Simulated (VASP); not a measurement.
# ZrH (Fm-3m) in VASP: relaxation of cell and atoms with PBE

Aim: the relaxation of cell and atoms of ZrH with PBE.

All numbers are computed with VASP 6.6.1; they aren't measurements. Logs are shortened: lines on timing, memory, paths and dates and some standing lists are left out, and cuts for length are marked.

## (1) The structure

The structure is cubic, space group Fm-3m (No. 225). Conventional cell: a = 4.756 Å, b = 4.756 Å, c = 4.756 Å, α = 90.00°, β = 90.00°, γ = 90.00°. Zr (site symmetry m-3m) is surrounded by 6 H at 2.38 Å. Around H (site symmetry m-3m) lie 6 Zr at 2.38 Å.

The cell was built by a generator and needn't be a form met in nature.

## (2) Relaxation of cell and atoms, PBE

Contents of INCAR:

```
SYSTEM = ZrH
ALGO = Fast
EDIFF = 1E-4
EDIFFG = -0.08
ENCUT = 520
GGA = PE
IBRION = 2
ISIF = 3
ISMEAR = 0
LASPH = .True.
LCHARG = .False.
LREAL = .False.
LWAVE = .False.
NELM = 60
NSW = 24
PREC = Normal
SIGMA = 0.15
```

Contents of KPOINTS:

```
k-points
0
Gamma
  7 7 7
  0 0 0
```

Contents of POSCAR:

```
ZrH
1.0
    0.0000000000      2.3780377200      2.3780377200
    2.3780377200      0.0000000000      2.3780377200
    2.3780377200      2.3780377200      0.0000000000
Zr H
1 1
Direct
    0.5000000000      0.5000000000      0.5000000000
    0.0000000000      0.0000000000      0.0000000000
```

Potentials or basis: VASP PAW PBE potentials, release 64 (Zr_sv, H).

Run with:

```console
> cat potpaw_PBE.64/Zr_sv/POTCAR potpaw_PBE.64/H/POTCAR > POTCAR
> mpirun -np 1 vasp_std > vasp.out
```

OUTCAR:

```text
SYSTEM = ZrH
   EDIFF = 1E-4
   EDIFFG = -0.08
   ENCUT = 520
   GGA = PE
   IBRION = 2
   ISIF = 3
   ISMEAR = 0
   LASPH = .True.
   LREAL = .False.
   NELM = 60
   NSW = 24
   PREC = Normal

 ion  position               nearest neighbor table
   1  0.500  0.500  0.500-   2 2.38   2 2.38   2 2.38   2 2.38   2 2.38   2 2.38
   2  0.000  0.000  0.000-   1 2.38   1 2.38   1 2.38   1 2.38   1 2.38   1 2.38

  LATTYP: Found a face centered cubic cell.
 ALAT       =     4.7560754400

  Lattice vectors:

 A1 = (   0.0000000000,   2.3780377200,   2.3780377200)
 A2 = (   2.3780377200,   0.0000000000,   2.3780377200)
 A3 = (   2.3780377200,   2.3780377200,   0.0000000000)

Analysis of symmetry for initial positions (statically):
=====================================================================
 Subroutine PRICEL returns:
 Original cell was already a primitive cell.

 Routine SETGRP: Setting up the symmetry group for a
 face centered cubic supercell.

 Subroutine GETGRP returns: Found 48 space group operations
 (whereof 48 operations were pure point group operations)
 out of a pool of 48 trial point group operations.

The static configuration has the point symmetry O_h .

Analysis of symmetry for dynamics (positions and initial velocities):
=====================================================================
 Subroutine PRICEL returns:
 Original cell was already a primitive cell.

 Routine SETGRP: Setting up the symmetry group for a
 face centered cubic supercell.

 Subroutine GETGRP returns: Found 48 space group operations
 (whereof 48 operations were pure point group operations)
 out of a pool of 48 trial point group operations.

The dynamic configuration has the point symmetry O_h .

 Subroutine INISYM returns: Found 48 space group operations
 (whereof 48 operations are pure point group operations),
 and found     1 'primitive' translations

----------------------------------------------------------------------------------------

                                     Primitive cell

  volume of cell :      26.8959

  direct lattice vectors                    reciprocal lattice vectors
     0.000000000  2.378037720  2.378037720    -0.210257388  0.210257388  0.210257388
     2.378037720  0.000000000  2.378037720     0.210257388 -0.210257388  0.210257388
     2.378037720  2.378037720  0.000000000     0.210257388  0.210257388 -0.210257388

  length of vectors
     3.363053195  3.363053195  3.363053195     0.364176479  0.364176479  0.364176479

  position of ions in fractional coordinates (direct lattice)
     0.500000000  0.500000000  0.500000000
     0.000000000  0.000000000  0.000000000

  ion indices of the primitive-cell ions
   primitive index   ion index
                 1           1
                 2           2

----------------------------------------------------------------------------------------

 KPOINTS: k-points

Automatic generation of k-mesh.
 Grid dimensions read from file:
 generate k-points for:    7    7    7

 Generating k-lattice:

  Cartesian coordinates                     Fractional coordinates (reciprocal lattice)
    -0.030036770  0.030036770  0.030036770     0.142857143  0.000000000  0.000000000
     0.030036770 -0.030036770  0.030036770     0.000000000  0.142857143  0.000000000
     0.030036770  0.030036770 -0.030036770     0.000000000  0.000000000  0.142857143

  Length of vectors
     0.052025211  0.052025211  0.052025211

  Shift w.r.t. Gamma in fractional coordinates (k-lattice)
     0.000000000  0.000000000  0.000000000

 Subroutine IBZKPT returns following result:
 ===========================================

 Found     20 irreducible k-points:

 Following reciprocal coordinates:
            Coordinates               Weight
  0.000000  0.000000  0.000000      1.000000
  0.142857  0.000000  0.000000      8.000000
  0.285714  0.000000  0.000000      8.000000
  0.428571  0.000000  0.000000      8.000000
  0.142857  0.142857  0.000000      6.000000
  0.285714  0.142857  0.000000     24.000000
[... 12 lines left out ...]
 -0.428571  0.428571  0.142857     24.000000
 -0.285714  0.428571  0.142857     24.000000
   k-points           NKPTS =     20   k-points in BZ     NKDIM =     20   number of bands    NBANDS=     10
   number of dos      NEDOS =    301   number of ions     NIONS =      2
   total plane-waves  NPLWV =   8000
   dimension x,y,z NGX =    20 NGY =   20 NGZ =   20
   dimension x,y,z NGXF=    40 NGYF=   40 NGZF=   40
   ions per type =               1   1
   NGX,Y,Z   is equivalent  to a cutoff of   9.89,  9.89,  9.89 a.u.
   NGXF,Y,Z  is equivalent  to a cutoff of  19.77, 19.77, 19.77 a.u.
 SYSTEM =  ZrH
   PREC   = normal    normal or accurate (medium, high low for compatibility)
   ISTART =      0    job   : 0-new  1-cont  2-samecut
   ICHARG =      2    charge: 1-file 2-atom 10-const
   ISPIN  =      1    spin polarized calculation?
   LNONCOLLINEAR =      F non collinear calculations
   LSORBIT =      F    spin-orbit coupling
   LASPH  =      T    aspherical Exc in radial PAW
   ENCUT  =  520.0 eV  38.22 Ry    6.18 a.u.   6.25  6.25  6.25*2*pi/ulx,y,z
   NELM   =     60;   NELMIN=  2; NELMDL= -5     # of ELM steps
   EDIFF  = 0.1E-03   stopping-criterion for ELM
   LREAL  =      F    real-space projection
   EDIFFG = -.8E-01   stopping-criterion for IOM
   NSW    =     24    number of steps for IOM
   IBRION =      2    ionic relax: 0-MD 1-quasi-New 2-CG
   NFREE  =      1    steps in history (QN), initial steepest desc. (CG)
   ISIF   =      3    stress and relaxation
   ISYM   =      2    0-nonsym 1-usesym 2-fastsym
   POTIM  = 0.5000    time-step for ionic-motion
   TEBEG  =    0.0;   TEEND  =   0.0 temperature during run
   PSTRESS=    0.0 pullay stress
   NELECT =      13.0000    total number of electrons
   NUPDOWN=      -1.0000    fix difference up-down
   EMIN   =  10.00;   EMAX   =-10.00  energy-range for DOS
   EFERMI =   0.00;   METHOD = LEGACY
   ISMEAR =     0;   SIGMA  =   0.15  broadening in eV -4-tet -1-fermi 0-gaus
   EFERMI_NEDOS =   21; number of points for ismear=-14 and -15
   IALGO  =     68    algorithm
   IMIX   =      4    mixing-type and parameters
     AMIX     =   0.40;   BMIX     =  1.00
     AMIX_MAG =   1.60;   BMIX_MAG =  1.00
  volume/ion in A,a.u.               =      13.45        90.75
  Fermi-wavevector in a.u.,A,eV,Ry     =   1.284775  2.427873 22.458427  1.650648
  Thomas-Fermi vector in A             =   2.416949
   LORBIT       =      0    0 simple, 1 ext, 2 COOP (PROOUT), +10 PAW based schemes
   GGA     = PE    functional components
   LHFCALC =     F    Hartree Fock is set to
   AEXX    =    0.0000 exact exchange contribution
   IVDW    =     0    specifies the selected vdW correction
   LEPSILON=     F    determine dielectric tensor
   LRPA    =     F    only Hartree local field effects (RPA)
 conjugate gradient relaxation of ions
 non-spin polarized calculation
 RMM-DIIS sequential band-by-band and
 Gauss-broadening in eV      SIGMA  =   0.15
  energy-cutoff  :      520.00
  volume of cell :       26.90
 maximum number of plane-waves:       739
   NGX = 13   NGY = 13   NGZ = 13

--------------------------------------- Ionic step        1  -------------------------------------------

 number of electron      12.9999999 magnetization

 Free energy of the ion-electron system (eV)
  ---------------------------------------------------
  ext. energy  EPLUGINS =         0.00000000
  ---------------------------------------------------
  free energy    TOTEN  =       -12.44166303 eV

  energy without entropy =      -12.40888648  energy(sigma->0) =      -12.42527475

------------------------ aborting loop because EDIFF is reached ----------------------------------------

  FORCE on cell =-STRESS in cart. coord.  units (eV):
  Direction    XX          YY          ZZ          XY          YZ          ZX
  --------------------------------------------------------------------------------------
  -------------------------------------------------------------------------------------
  Total       -1.6886744     -1.6886744     -1.6886744      0.0000000      0.0000000      0.0000000
  in kB     -100.5935869   -100.5935869   -100.5935869      0.0000000      0.0000000      0.0000000
  external PRESSURE =    -100.5935869 kB  Pullay stress =       0.0000000 kB

 VOLUME and BASIS-vectors are now :
 -----------------------------------------------------------------------------
  energy-cutoff  :      520.00
  volume of cell :       26.90
      direct lattice vectors                 reciprocal lattice vectors
     0.000000000  2.378037720  2.378037720    -0.210257388  0.210257388  0.210257388
     2.378037720  0.000000000  2.378037720     0.210257388 -0.210257388  0.210257388
     2.378037720  2.378037720  0.000000000     0.210257388  0.210257388 -0.210257388
[... 37 lines left out ...]
 POSITION                                       TOTAL-FORCE (eV/Angst)
 -----------------------------------------------------------------------------------
      2.28117      2.28117      2.28117         0.000000      0.000000      0.000000
      2.28117      2.28117      4.56235        -0.000000     -0.000000     -0.000000
 -----------------------------------------------------------------------------------
    total drift:                                0.000000      0.000000      0.000000

  FREE ENERGIE OF THE ION-ELECTRON SYSTEM (eV)
  ---------------------------------------------------
  free  energy   TOTEN  =       -12.5307635964 eV

  energy  without entropy=      -12.5035008029  energy(sigma->0) =      -12.51713220

--------------------------------------- Ionic step        3  -------------------------------------------

 number of electron      12.9999999 magnetization

 Free energy of the ion-electron system (eV)
  ---------------------------------------------------
  ext. energy  EPLUGINS =         0.00000000
  ---------------------------------------------------
  free energy    TOTEN  =       -12.53435471 eV

  energy without entropy =      -12.50577374  energy(sigma->0) =      -12.52006422

 E-fermi :   9.3594     XC(G=0): -11.4198

 val. band max:        9.3249042232   @ k =  -0.4286   0.2857   0.0000
 cond. band min:       9.3916017758   @ k =  -0.4286   0.1429   0.0000
 fundamental gap:      0.0666975526
 Fermi energy:         9.3593694739

 k-point     1 :       0.0000    0.0000    0.0000
  band No.  band energies     occupation
      1     -39.4672      2.00000
      2     -17.0632      2.00000
      3     -17.0632      2.00000
      4     -17.0632      2.00000
      5       0.6876      2.00000
      6      10.0371      0.00000
      7      10.0371      0.00000
      8      10.0371      0.00000
      9      12.2648      0.00000
     10      12.2648      0.00000

 k-point     2 :       0.1429    0.0000    0.0000
  band No.  band energies     occupation
      1     -39.4439      2.00000
      2     -17.2461      2.00000
      3     -17.0843      2.00000
      4     -17.0843      2.00000
      5       1.2315      2.00000
      6       9.4372      0.46291
      7      10.2591      0.00000
      8      10.2591      0.00000
      9      11.9854      0.00000
     10      11.9856      0.00000
[... 254 lines left out ...]
 POSITION                                       TOTAL-FORCE (eV/Angst)
 -----------------------------------------------------------------------------------
      2.29676      2.29676      2.29676        -0.000000     -0.000000     -0.000000
      0.00000      0.00000      0.00000         0.000000      0.000000      0.000000
 -----------------------------------------------------------------------------------
    total drift:                                0.000000      0.000000      0.000000

  FREE ENERGIE OF THE ION-ELECTRON SYSTEM (eV)
  ---------------------------------------------------
  free  energy   TOTEN  =       -12.5343547069 eV

  energy  without entropy=      -12.5057737431  energy(sigma->0) =      -12.52006422

 reached required accuracy - stopping structural energy minimisation
```

Wall time 13 s (1 thread of AMD EPYC 7R43 (Zen 3), shared host); peak memory 0.09 GiB.

Results:

| Item | Value |
| --- | --- |
| Free energy | -12.5344 eV |
| Relaxed volume | 12.12 Å³/atom |
| Relaxed cell | a = 3.248 Å, b = 3.248 Å, c = 3.248 Å, α = 60.00°, β = 60.00°, γ = 60.00° |
| Space group after relaxing (to 0.05 Å) | Fm-3m (No. 225) |
| Energy gained by relaxing | 46.3 meV/atom |
| Ionic steps | 3 |
| Pressure after relaxing | -0.5 GPa |
| Band gap on the k mesh | none (metal or under the smearing width) |

Step by step:
```
step  energy change (eV)  largest force (eV/Å)  pressure (GPa)  volume (Å³)
   1              0.0000                0.0000          -10.06        26.90
   2             -0.0891                0.0000            2.77        23.74
   3             -0.0927                0.0000           -0.54        24.23
```

Final structure:
```xyz
2
Lattice="0.0000 2.2968 2.2968 2.2968 0.0000 2.2968 2.2968 2.2968 0.0000" Properties=species:S:1:pos:R:3 pbc="T T T"
Zr    2.2968    2.2968    2.2968
H     0.0000    0.0000    0.0000
```

Levels at points of the mesh, in eV from the Fermi level:
| k point | band 4 | band 5 | band 6 | band 7 | band 8 | band 9 |
| --- | --- | --- | --- | --- | --- | --- |
| (0.00, 0.00, 0.00) | -26.42 | -8.67 | 0.68 | 0.68 | 0.68 | 2.91 |

Caveat: the relaxation stopped at a loose force limit of 0.08 eV/Å, so its end isn't a converged minimum.
